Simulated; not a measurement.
B2AsN as one 8-atom ordering (P-4m2) on the zincblende lattice, relaxed with r2SCAN. Space group P-4m2 (No. 115), tetragonal; a = 2.997 Å, c = 8.426 Å in the conventional setting, 9.46 Å³ an atom. N has 4 B at 1.71–1.72 Å; B has 4 N at 1.71 Å; B has 2 N at 1.72 Å and 2 As at 1.98 Å; As has 4 B at 1.95–1.98 Å; B has 4 As at 1.95 Å.

4 runs of the program on this cell differ in the functional (and in the settings that go with it). Levels are in eV from each run's valence top; v1 is the last filled band, c1 the first empty one.

Run A, mean stress 0.0 GPa (compression positive):
```
point     v2     v1    c1    c2
    Γ   0.00   0.00  1.14  1.69
    X  -0.85  -0.83  2.40  2.68
    M  -5.43  -5.43  1.43  1.43
    Z  -0.37  -0.37  1.11  1.97
    R  -0.86  -0.84  2.99  3.29
    A  -5.83  -5.83  2.26  2.64
```

Run B, mean stress -2.4 GPa (compression positive):
```
point     v2     v1    c1    c2
    Γ   0.00   0.00  1.65  2.35
    X  -0.87  -0.86  3.06  3.43
    M  -5.64  -5.64  1.92  1.92
    Z  -0.35  -0.35  1.62  2.59
    R  -0.88  -0.87  3.66  4.06
    A  -6.03  -6.03  2.76  3.17
```

Run C, mean stress +2.7 GPa (compression positive):
```
point     v2     v1    c1    c2
    Γ   0.00   0.00  0.83  1.44
    X  -0.80  -0.78  2.11  2.47
    M  -5.15  -5.15  1.15  1.15
    Z  -0.35  -0.35  0.81  1.67
    R  -0.80  -0.79  2.64  3.05
    A  -5.55  -5.55  2.01  2.34
```

Run D, mean stress -2.4 GPa (compression positive):
```
point     v2     v1    c1    c2
    Γ   0.00   0.00  2.36  3.06
    X  -0.89  -0.88  3.78  4.15
    M  -5.68  -5.68  2.63  2.63
    Z  -0.36  -0.36  2.33  3.30
    R  -0.90  -0.89  4.39  4.79
    A  -6.08  -6.08  3.48  3.89
```

Q: Match the runs to PBE, r2SCAN, HSE06, PBE0.

A: A is r2SCAN, B is HSE06, C is PBE, D is PBE0. In order of the gap: PBE 0.81, r2SCAN 1.11, HSE06 1.62, PBE0 2.33 eV. The stress vanishes for r2SCAN, which relaxed the cell.

Simulation only: spin-unpolarised, and no claim that this is the phase found in nature.

The runs are scalar-relativistic, without spin-orbit coupling.

The stress of a hybrid is loosely converged in these runs.

The meshes of the hybrids are coarse, so their gaps aren't converged to the digits shown.

Wall times with 8 atoms in the input: PBE band structure, 6 s; r2SCAN single point, 7.5 s; PBE relaxation, 22 s; r2SCAN relaxation, 26 s; HSE06 single point, 51 s; PBE0 single point, 51 s. They ran on 4 threads of Arm Neoverse V1. Launch command: `dft run input.yaml --threads 4 --pin off --max-ram 6451MiB --backend cpu --events-out ev --progress --plain --runs-dir out`. The times give a sense of scale, and aren't a controlled comparison. The hosts were shared with other jobs. The program was a development build.
